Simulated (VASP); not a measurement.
Wanted: the native input for a VASP 6.6.1 run.

* Task: single point
* Functional: PBEsol
* Potentials or basis: VASP PAW PBE potentials, release 64 (B, N)
* Cutoff: 520 eV
* k mesh: 2 × 2 × 1
* Occupations: gaussian, width 0.02 eV
* Spin: collinear spin, typed start
* Starting moments: [0.0, 0.0, 0.0, 0.0, 0.0, 0.0, 0.0, 0.0, 0.0, 0.0, 0.0, 0.0, 0.0, 0.0, 0.0, 0.0, 0.0, 0.0, 0.48] μB
* Dipole correction: no
* Further INCAR settings: LREAL = Auto; ALGO = Fast; EDIFF = 1e-06; NBANDS = 58

The structure of B9N10 lies in POSCAR:

```
B9N10
1.0
    7.5300000000      0.0000000000      0.0000000000
   -3.7650000000      6.5211710000      0.0000000000
    0.0000000000      0.0000000000     12.0000000000
B N
9 10
Direct
   -0.0002092056      0.0009351081      0.0812610000
    0.0045478307      0.3310871621      0.0829274167
    0.0045483547      0.6755418620      0.0829251667
    0.3337258669      0.0016182676      0.0783121667
    0.3337247002      0.3341864521      0.0783125833
    0.3333807848      0.6677302282      0.0746720000
    0.6637915761      0.0003143607      0.0814840833
    0.6573342756      0.3297091887      0.1109765833
    0.6637909473      0.6655574589      0.0814850833
    0.2207951829      0.1114365809      0.0799475000
    0.2221247395      0.4450680714      0.0739160833
    0.2221253487      0.7791367532      0.0739165833
    0.5521462170      0.1079776930      0.0842663333
    0.5521444174      0.4462489942      0.0842685000
    0.5544807578      0.7782807720      0.0759730000
    0.8881560407      0.1118058398      0.0830500000
    0.8954838627      0.4487836617      0.0959348333
    0.8881558511      0.7784293649      0.0830498333
    0.7979716998      0.4000329082      0.2108205000
```

The cell was built by a generator and needn't be a form met in nature.

The input as run:

INCAR

```
SYSTEM = B9N10
  PREC = Accurate
  ENCUT = 520
  EDIFF = 1E-6
  ISMEAR = 0
  SIGMA = 0.02
  LREAL = Auto
  LASPH = .TRUE.
  NELM = 150
  ALGO = Fast
  ISIF = 2
  LWAVE = .FALSE.
  LCHARG = .TRUE.
  ISPIN = 2
  MAGMOM = 0 0 0 0 0 0 0 0 0 0 0 0 0 0 0 0 0 0 0.48
  LORBIT = 11
  GGA = PS
  LELF = .TRUE.
  LVHAR = .TRUE.
  NBANDS = 58
```

KPOINTS

```
regular mesh
0
G
  2 2 1
  0 0 0
```

Potentials or basis: VASP PAW PBE potentials, release 64 (B, N).

The run is started by

```bash
$ cat potpaw_PBE.64/B/POTCAR potpaw_PBE.64/N/POTCAR > POTCAR
$ mpirun -np 1 vasp_std > vasp.out
```

Results of the run:

```yaml
Largest_force: 0.159 eV/Å
Band_gap_on_the_k_mesh: 1.04 eV, indirect (least direct gap 1.12 eV)
Net_moment: 1.00 μB per cell
Site_moments: B +0.00, +0.02, -0.02; N +0.00, +0.02, +0.01, +0.59 μB
Valence_electrons_inside_the_program's_atomic_spheres: B 2.16, 2.17, 2.18; N 4.00, 4.01, 3.93, 3.58
```

Caveat: the k mesh is coarse (spacing up to 0.48 Å⁻¹), so the values aren't converged; the PAW data sets were made with another functional, which shifts forces and pressure a little.

Wall time 6.3 min on 1 thread of Intel(R) Xeon(R) 6975P-C (Granite Rapids), with other jobs on the host, peak memory 0.89 GiB.
